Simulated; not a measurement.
**Ti2C: a trial structure relaxed**

Where does this trial cell of Ti2C go when cell and atoms are let free?

Computed with an electronic-structure code (DFT PBE, scalar-relativistic, plane waves, PAW, unless a step's input says otherwise).

## (1) The starting structure

It takes space group Pmmn (No. 59, orthorhombic). Conventional cell: a = 3.076 Å, b = 4.275 Å, c = 6.059 Å, α = 90.00°, β = 90.00°, γ = 90.00°. Ti (site symmetry mm2) is surrounded by 2 C at 2.08 Å. Around Ti (site symmetry mm2) lie 4 C at 2.14 to 2.15 Å. Around C (site symmetry mm2) lie 6 Ti at 2.08 to 2.15 Å.

Coordinates:

```
CELL_PARAMETERS angstrom
3.07646 0.00000 0.00000
0.00000 4.27475 0.00000
0.00000 0.00000 6.05943
ATOMIC_POSITIONS crystal
Ti 0.00000 0.50000 0.63213
Ti 0.00000 0.50000 0.10744
Ti 0.50000 0.00000 0.36787
Ti 0.50000 0.00000 0.89256
C 0.50000 0.50000 0.86272
C 0.00000 0.00000 0.13728
```

The start is the relaxed end of an invented cell (made as: random cell by space group and Wyckoff sites (F-43m, No. 216)), taken up again for a closer look.

## (2) A first look at the guess

input.yaml reads:

```yaml
crystal:
  lattice:
    - [3.0764601, 0.0, 0.0]
    - [0.0, 4.2747511, 0.0]
    - [0.0, 0.0, 6.0594261]
  atoms:
    - { symbol: Ti, position: [0.0, 0.5, 0.632134] }
    - { symbol: Ti, position: [0.0, 0.5, 0.107439] }
    - { symbol: Ti, position: [0.5, 0.0, 0.367866] }
    - { symbol: Ti, position: [0.5, 0.0, 0.892561] }
    - { symbol: C, position: [0.5, 0.5, 0.862716] }
    - { symbol: C, position: [0.0, 0.0, 0.137284] }
basis:
  ecutwfc: 420
kpoints:
  mp_grid: { grid: [6, 4, 4] }
hamiltonian:
  xc: pbe
scf:
  occupations: { method: gaussian, width: 0.1 }
  lower_state_search: "off"
output:
  forces: true
  stress: true
  eigenvalues: true
```

Launch:

```console
> dft run input.yaml --threads 4 --pin off --max-ram 8192MiB --backend cpu --events-out ev --progress --plain --runs-dir out
```

The log of the run (excerpt; [...] marks lines left out):

```text
Warning: RAYON_NUM_THREADS=4 ignored (pool sized by the plan → 4); use --threads N
[...]
Pseudopotentials: kind: paw
Pseudopotential: Ti, paw, valence charge 12, recommended cutoff 420 eV (normal), Ti.paw
Pseudopotential: C, paw, valence charge 4, recommended cutoff 420 eV (normal), C.paw
Functional definition: PBE
[...]
Crystal: 6 atoms, lattice volume = 79.688 Å³
Basis set: ecut = 420 eV, 1553 PW (Γ), exchange–correlation on 48×60×90 points (8 copies of the dense FFT grid, shifted against one another)
Bands: 34, of which v1, the nominal top of the filled ones, is band 28 counted from 1 (27 counted from 0)
Symmetry: 8 space group operations
Space group: Pmmn (ITA 59), of the structure as read, at distance tolerance 4.3e-5 Å
k-points: 36 of 96
[...]
SCF iter   1: F=—  HF=-10504.317909 eV  |F-HF|=—  |Δ(HF+E_count)|=         —  Δρ=9.51e-3  dr2=2.21e-1  ethr=1.77e-3  ⟨swp⟩=4.5  Hψ=4740  notcnv=0
[...]
SCF iter   7: F=-10504.300174 eV  HF=-10504.300174 eV  |F-HF|=5.08e-9  |Δ(HF+E_count)|=   1.11e-8  Δρ=5.45e-6  dr2=2.53e-8  ethr=1.79e-10  ⟨swp⟩=7.0  Hψ=4503  notcnv=0
[...]
SCF converged after 7 iterations
Free energy (F): -10504.300174 eV
[...]
E sigma→0 (E₀):  -10504.291387 eV
Entropy (-TS):   -0.017574 eV (-2.929 meV/atom)
Fermi energy:    13.143267 eV
[...]
--- Forces (eV/Å), atoms counted from 1 ---
  atom   1  Ti     0.00000000     0.00000000     0.00993290
  atom   2  Ti     0.00000000     0.00000000     0.03617279
  atom   3  Ti     0.00000000     0.00000000    -0.00993290
  atom   4  Ti     0.00000000     0.00000000    -0.03617279
  atom   5  C      0.00000000     0.00000000    -0.00224192
  atom   6  C      0.00000000     0.00000000     0.00224192
[...]
--- Stress (GPa, compression-positive) ---
       -0.065060       0.000000       0.000000
        0.000000       0.085543       0.000000
        0.000000       0.000000      -0.099711
  P = ⅓ Tr σ = -0.0264 GPa (-0.264 kbar)
--- Band table (eV; the first three rows and the last of 36) ---
[...]
```

Run time: 1.4 s. Hardware: 4 threads of Arm Neoverse V2, shared host; peak memory 0.41 GiB.

From the probe: pressure 0.0 GPa, largest force 0.04 eV/Å, gap on this mesh none (metal). The coarse relaxation is skipped.

## (3) Spin check on a coarse mesh

input.yaml reads:

```yaml
crystal:
  lattice:
    - [3.0764601, 0.0, 0.0]
    - [0.0, 4.2747511, 0.0]
    - [0.0, 0.0, 6.0594261]
  atoms:
    - { symbol: Ti, position: [0.0, 0.5, 0.632134], spin: 1.0 }
    - { symbol: Ti, position: [0.0, 0.5, 0.107439], spin: 1.0 }
    - { symbol: Ti, position: [0.5, 0.0, 0.367866], spin: 1.0 }
    - { symbol: Ti, position: [0.5, 0.0, 0.892561], spin: 1.0 }
    - { symbol: C, position: [0.5, 0.5, 0.862716] }
    - { symbol: C, position: [0.0, 0.0, 0.137284] }
basis:
  ecutwfc: 420
kpoints:
  mp_grid: { grid: [6, 4, 4] }
hamiltonian:
  xc: pbe
scf:
  occupations: { method: gaussian, width: 0.1 }
  lower_state_search: "off"
output:
  forces: true
  stress: true
  eigenvalues: true
  populations: true
magnetization:
  spin_polarized: true
```

Launch:

```console
> dft run input.yaml --threads 4 --pin off --max-ram 8192MiB --backend cpu --events-out ev --progress --plain --runs-dir out
```

The log of the run (excerpt; [...] marks lines left out):

```text
[...]
SCF converged after 18 iterations
Magnetization: 0.0000 μB (28.0000 up, 28.0000 down)
Absolute magnetization: 0.0000 μB (∫|ρ↑−ρ↓|, with the PAW one-centre terms)
Spin contamination: 0.0000 ħ² per cell (⟨S²⟩ above its minimum at these occupations)
Per-site moments (μB) at R_I (Å): [(2.3051429178658137e-6, 0.8571968759403975), (-6.399534404379659e-7, 0.8813502018817425), (2.305142917835129e-6, 0.8571968759403975), (-6.399534404710092e-7, 0.8813502018817423), (-2.0526127971957787e-7, 0.8571968759403975), (-2.052612797150374e-7, [...]
Free energy (F): -10504.300174 eV
[...]
E sigma→0 (E₀):  -10504.291387 eV
Entropy (-TS):   -0.017574 eV (-2.929 meV/atom)
Fermi energy:    13.143275 eV
[...]
--- Forces (eV/Å), atoms counted from 1 ---
  atom   1  Ti     0.00000000     0.00000000     0.00999589
  atom   2  Ti     0.00000000     0.00000000     0.03616027
  atom   3  Ti     0.00000000     0.00000000    -0.00999589
  atom   4  Ti     0.00000000     0.00000000    -0.03616027
  atom   5  C      0.00000000     0.00000000    -0.00223429
  atom   6  C      0.00000000     0.00000000     0.00223429
[...]
--- Stress (GPa, compression-positive) ---
       -0.065053       0.000000       0.000000
        0.000000       0.085406       0.000000
        0.000000       0.000000      -0.099900
  P = ⅓ Tr σ = -0.0265 GPa (-0.265 kbar)
--- Band table (eV; the first three rows and the last of 72) ---
[...]
--- Löwdin populations: 6 sites ---
  site symbol       q [e]    m [muB]
     0     Ti     11.5302     0.0000
     1     Ti     11.3719    -0.0000
     2     Ti     11.5302     0.0000
     3     Ti     11.3719    -0.0000
     4      C      4.8806    -0.0000
     5      C      4.8806    -0.0000
  spilling = 0.007762 (of n_electrons = 56.000000)
```

Wall time 6.2 s (4 threads of Arm Neoverse V2, shared host); peak memory 0.49 GiB.

Site by site:

```csv
atom,Löwdin electrons
Ti1,11.53
Ti2,11.37
Ti3,11.53
Ti4,11.37
C5,4.88
C6,4.88
```

The Löwdin counts miss 0.44 of the 56 electrons, which the atomic orbitals do not span, so they are no charges.

The same cell is solved with trial moments on Ti. The largest site moment that stays is 0.00 μB and the cell's total 0.00 μB. The workflow keeps spin only above 0.25 μB on a site, so the next run goes without spin.

## (4) Final relaxation

input.yaml reads:

```yaml
crystal:
  lattice:
    - [3.0764601, 0.0, 0.0]
    - [0.0, 4.2747511, 0.0]
    - [0.0, 0.0, 6.0594261]
  atoms:
    - { symbol: Ti, position: [0.0, 0.5, 0.632134] }
    - { symbol: Ti, position: [0.0, 0.5, 0.107439] }
    - { symbol: Ti, position: [0.5, 0.0, 0.367866] }
    - { symbol: Ti, position: [0.5, 0.0, 0.892561] }
    - { symbol: C, position: [0.5, 0.5, 0.862716] }
    - { symbol: C, position: [0.0, 0.0, 0.137284] }
basis:
  ecutwfc: 420
kpoints:
  mp_grid: { grid: [12, 10, 6] }
hamiltonian:
  xc: pbe
scf:
  occupations: { method: gaussian, width: 0.1 }
output:
  forces: true
  stress: true
  eigenvalues: true
relax:
  adjacent_minimum: "off"
  f_tol: 0.01
  max_steps: 80
  cell: { stress_tol: 0.05 }
```

Launch:

```console
> dft run input.yaml --threads 4 --pin off --max-ram 8192MiB --backend cpu --events-out ev --progress --plain --runs-dir out
```

The log of the run (excerpt; [...] marks lines left out):

```text
Warning: RAYON_NUM_THREADS=4 ignored (pool sized by the plan → 4); use --threads N
[...]
[... 4 set-up lines as earlier in the session ...]
[...]
Crystal: 6 atoms, lattice volume = 79.688 Å³
Basis set: ecut = 420 eV, 1553 PW (Γ), exchange–correlation on 48×60×90 points (8 copies of the dense FFT grid, shifted against one another)
Bands: 34, of which v1, the nominal top of the filled ones, is band 28 counted from 1 (27 counted from 0)
[... 2 set-up lines as earlier in the session ...]
k-points: 168 of 720
[...]
SCF iter   1: F=—  HF=-10504.300425 eV  |F-HF|=—  |Δ(HF+E_count)|=         —  Δρ=8.74e-3  dr2=1.79e-1  ethr=1.77e-3  ⟨swp⟩=4.5  Hψ=22203  notcnv=0
[...]
  atom   6  C      0.00000000     0.00000000    -0.00105684
[...]
--- Stress (GPa, compression-positive) ---
        0.011628       0.000000       0.000000
        0.000000      -0.046328       0.000000
        0.000000       0.000000       0.015096
  P = ⅓ Tr σ = -0.0065 GPa (-0.065 kbar)
--- Band table (eV; the first three rows and the last of 168) ---
[...]
--- Relaxed structure (1 steps of the walk, 1 accepted, 1 SCFs on fresh bases) ---
  F+E_penalty+E_count = -10504.28461747 eV   max|allowed force component| = 2.962e-3 eV/Å   (the final SCF, on the basis selected at the relaxed cell)
  cell:  # Å, volume = 79.6881 Å³
    - [3.0764601, 0.0, 0.0]
    - [0.0, 4.2747511, 0.0]
    - [0.0, 0.0, 6.0594261]
  atoms:
    - { symbol: Ti, position: [0.0, 0.49999999999999994, 0.632134] }
    - { symbol: Ti, position: [0.0, 0.49999999999999994, 0.107439] }
    - { symbol: Ti, position: [0.5, 0.0, 0.367866] }
    - { symbol: Ti, position: [0.5, 0.0, 0.892561] }
    - { symbol: C, position: [0.5, 0.49999999999999994, 0.862716] }
    - { symbol: C, position: [0.0, 0.0, 0.137284] }
```

Wall time 13 s (4 threads of Arm Neoverse V2, shared host); peak memory 0.64 GiB.

The steps of the relaxation:

```csv
step,E - E(step 1) (eV/cell),largest force component (eV/Å),pressure (GPa),volume (Å³)
1,0.0000,0.0029,-0.01,79.69
2,0.0000,0.0030,-0.01,79.69
```

Step 1 is the start. Step 2 repeats the geometry before it on a plane-wave basis chosen anew for that cell, so its energy need not be comparable with the rows above.

|  | before | after | change |
| --- | --- | --- | --- |
| a (Å) | 3.076 | 3.076 | 0.0 % |
| b (Å) | 4.275 | 4.275 | 0.0 % |
| c (Å) | 6.059 | 6.059 | 0.0 % |
| volume (Å³/atom) | 13.28 | 13.28 | 0.0 % |
| shortest distance (Å) | 2.078 | 2.078 | 0.0 % |
| space group (0.01 Å) | Pmmn | Pmmn | same |

Forces and stress were held to the start's 8 operations: a distortion of lower symmetry was not tested.

## (5) What came out

| quantity | value |
| --- | --- |
| symmetry at the end (tolerance 0.05 Å) | space group Pmmn (No. 59) |
| conventional cell | a = 3.076 Å, b = 4.275 Å, c = 6.059 Å, α = 90.00°, β = 90.00°, γ = 90.00° |
| volume | 13.28 Å³/atom |
| energy over the elements | -0.62 eV/atom |
| gap on the mesh | none (metal) |

What this shows: The space group Pmmn (No. 59) is kept, at nearly the size of the first guess. A negative formation energy is needed for stability but isn't enough; other structures and compounds were not set against it here. No finished test with a distortion of lower symmetry is shown, so the end may be a saddle point. Other magnetic orders were not searched.
